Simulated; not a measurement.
Below is a relaxed structure of Si. The cell was found from a structure generator's guess, not taken from experiment.

These are results of DFT PBE, scalar-relativistic, plane waves, PAW, not measurements. Cutoff 420 eV, Γ-centred mesh, Gaussian smearing, no spin polarisation.

```xyz
3
Lattice="3.9057 0.0000 0.0000 -1.9529 3.3825 0.0000 0.0000 0.0000 4.1167" Properties=species:S:1:pos:R:3 pbc="T T T"
Si   -0.9764    1.6912    1.3722
Si    0.9764    1.6912    2.7444
Si    1.9529    0.0000    0.0000
```

Energies count from the standard state of Si at the same level.

Problem. Find its symmetry and describe it.

Solution. P6_422 (No. 181). Conventional cell: a = 3.906 Å, c = 4.117 Å. Around Si lie 4 Si at 2.39 Å.

Problem. How far does it lie from the standard state of Si?

Solution. +0.20 eV/atom. So it is a metastable form at best.

Problem. Is it a metal?

Solution. There is no gap on the 15×15×12 mesh, but valence and conduction bands overlap by only 0.18 eV, so at this level it is a semimetal.

Problem. From what recipe could a structure generator have reached it?

Solution. One such recipe: 4-connected net of one element (P6_422, No. 181). Other recipes can lead to the same cell.

The last run used a 15×15×12 mesh (in the run's order of axes) for its 3-atom cell and Gaussian smearing of 0.10 eV. The zero gap may come from the functional, which often closes small gaps. A structure relaxed within its symmetry needn't be a true minimum.

Wall-clock times with 3 atoms in the input, where recorded: PBE single point, 1 s; PBE cell relaxation (2 runs), 7.3 to 52 s each. They ran on one thread of Arm Neoverse V1. Launch command: `dft run input.yaml --threads 1 --pin off --max-ram 2048MiB --backend cpu --events-out ev --progress --plain --runs-dir out`. The times give a sense of scale, and aren't a controlled comparison. The hosts were shared with other jobs. The program was a development build.
